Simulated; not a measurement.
Method: DFT PBE, scalar-relativistic, plane waves, PAW. The screen uses 420 eV, coarse Γ-centred meshes (up to 0.6 Å⁻¹ on the start cell), Gaussian smearing of 0.2 eV, tolerances of 0.08 eV/Å and 0.8 GPa and 16 steps at most, with the symmetry of each start kept. No spin polarisation. Energies are free energies per atom, good to about 0.1 eV/atom between metallic cells, end volumes are rough, and groups of ends are read at 0.1 Å.

Two unrelaxed guesses for Si2Sn5:

A.

```xyz
7
Lattice="4.8577 0.0000 0.0000 0.0000 4.8577 0.0000 0.0000 0.0000 7.8249" Properties=species:S:1:pos:R:3 pbc="T T T"
Si    0.0000    0.0000    0.2070
Si    2.4289    2.4289    5.7370
Sn    2.4289    0.0000    1.7088
Sn    0.0000    2.4289    1.7088
Sn    2.4289    0.0000    6.2184
Sn    0.0000    2.4289    6.2184
Sn    0.0000    0.0000    2.1393
```

B.

```xyz
7
Lattice="4.6941 0.0000 0.0000 0.0000 4.6941 0.0000 0.0000 0.0000 9.5235" Properties=species:S:1:pos:R:3 pbc="T T T"
Si    0.0000    0.0000    0.0000
Si    2.3471    2.3471    0.0000
Sn    0.0000    2.3471    0.0000
Sn    2.3471    0.0000    0.0000
Sn    0.0000    0.0000    4.7617
Sn    2.3471    2.3471    3.0881
Sn    2.3471    2.3471    6.4354
```

Question: Does the order of the two change on relaxation?

Answer: As given, B is lower by 0.69 eV/atom. Relaxed, A is lower by 0.36 eV/atom, so the order turns round. A goes from P4mm at 26.4 Å³/atom to P4mm at 25.9 Å³/atom and gains 1.54 eV/atom. B goes from P4/mmm at 30.0 Å³/atom to P4/mmm at 33.5 Å³/atom and gains 0.48 eV/atom. The closest pair in A goes from Si–Sn at 1.93 Å to Si–Sn at 2.88 Å. The closest pair in B goes from Si–Sn at 2.35 Å to Si–Sn at 2.64 Å. At the end: counting Sn atoms around Si (those within 1.25 times the shortest such distance or 1.15 times the sum of covalent radii; a plus sign parts nearer from farther groups; the shortest distance is added where it exceeds 1.18 times the sum of covalent radii; a slash parts the counts of unlike sites), A has Si 9/4+8 from 3.0 Å and B has Si 4/6.

Of two of the runs behind this (PBE cell relaxation; inputs of 7 atoms), the shorter needed 51 s of wall time and the longer 2.2 min, on one thread of Intel Xeon Platinum 8259CL (Skylake/Cascade Lake). Launch command: `dft run input.yaml --threads 1 --pin off --max-ram 2560MiB --backend cpu --events-out ev --progress --plain --runs-dir out`. The hosts were shared, and the program was a development build.
